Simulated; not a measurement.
Computed Hubbard U of Th₂SbN₂ under several protocols (linear response)

```
CELL_PARAMETERS angstrom
-2.01651 2.01651 6.83888
2.01651 -2.01651 6.83888
2.01651 2.01651 -6.83888
ATOMIC_POSITIONS crystal
Th 0.33485 0.33485 0.00000
Th 0.66515 0.66515 0.00000
N 0.75000 0.25000 0.50000
N 0.25000 0.75000 0.50000
Sb 0.00000 0.00000 0.00000
```

Plane waves and PAW, scalar-relativistic (no spin–orbit coupling), 8×8×8 or 9×9×9 k-mesh, space group I4/mmm; spin: none. U acts on the Th 5f shell and is computed by perturbation theory on the q mesh given, once or until it repeats.

Problem. What U results, and how much does the protocol matter?

Solution. 
```json
{"k-mesh": "8×8×8", "functional": "PBE", "mode": "one shot", "start": "U = 0", "q mesh": "2×2×2", "projectors": "all electron orthogonalised atomic", "cutoff (eV)": "420", "U (eV)": "Th 5f: 2.52", "occupation in the last response cycle": "0.71", "gap with U": "zero (metallic on this mesh)"}
{"k-mesh": "8×8×8", "functional": "PBE", "mode": "self-consistent", "start": "U = 0", "q mesh": "2×2×2", "projectors": "all electron orthogonalised atomic", "cutoff (eV)": "420", "U (eV)": "Th 5f: 2.32", "occupation in the last response cycle": "0.58", "gap with U": "zero (metallic on this mesh)"}
{"k-mesh": "9×9×9", "functional": "PBE", "mode": "one shot", "start": "U = 0", "q mesh": "3×3×3", "projectors": "all electron orthogonalised atomic", "cutoff (eV)": "420", "U (eV)": "Th 5f: 2.53", "occupation in the last response cycle": "0.71", "gap with U": "zero (metallic on this mesh)"}
{"k-mesh": "8×8×8", "functional": "PBEsol", "mode": "one shot", "start": "U = 0", "q mesh": "2×2×2", "projectors": "all electron orthogonalised atomic", "cutoff (eV)": "420", "U (eV)": "Th 5f: 2.51", "occupation in the last response cycle": "0.72", "gap with U": "zero (metallic on this mesh)"}
{"k-mesh": "8×8×8", "functional": "PBE", "mode": "one shot", "start": "U = 0", "q mesh": "2×2×2", "projectors": "orthogonalised atomic", "cutoff (eV)": "420", "U (eV)": "Th 5f: 2.33", "occupation in the last response cycle": "0.77", "gap with U": "zero (metallic on this mesh)"}
```

U is the difference of the inverse responses of the shell's occupation to a shift of its level, χ0⁻¹ − χ⁻¹. For the run that gives 2.33 eV: 1/(-0.2463) − 1/(-0.1561) = -4.06 + 6.41 = 2.35 eV (rounding, and the run's inverting the responses of all sites together, shift the last digit). χ0 is the response at fixed potentials; the self-consistent χ is smaller in size, because the electrons' repulsion opposes the change. With all else alike, changing the projectors from all electron orthogonalised atomic to orthogonalised atomic moves U by -0.19 eV; changing the functional from PBE to PBEsol moves U by -0.01 eV; changing the mode from one shot to self-consistent moves U by -0.20 eV.

Caveats: filled bands differ between k-points; the cell was built from a structure type's sites at the measured volume; the q mesh was changed only together with the k-mesh, which moved U by 0.01 eV.

Cost: 5 timed runs behind this (inputs of 5 atoms) took 49 s to 3 min of wall time each (median 49 s), on 8 threads of Arm Neoverse V2. Launch command: `dft run input.yaml --threads 8 --pin off --max-ram 12288MiB --backend cpu --events-out ev --progress --plain --runs-dir out`. The hosts were shared, and the program was a development build.
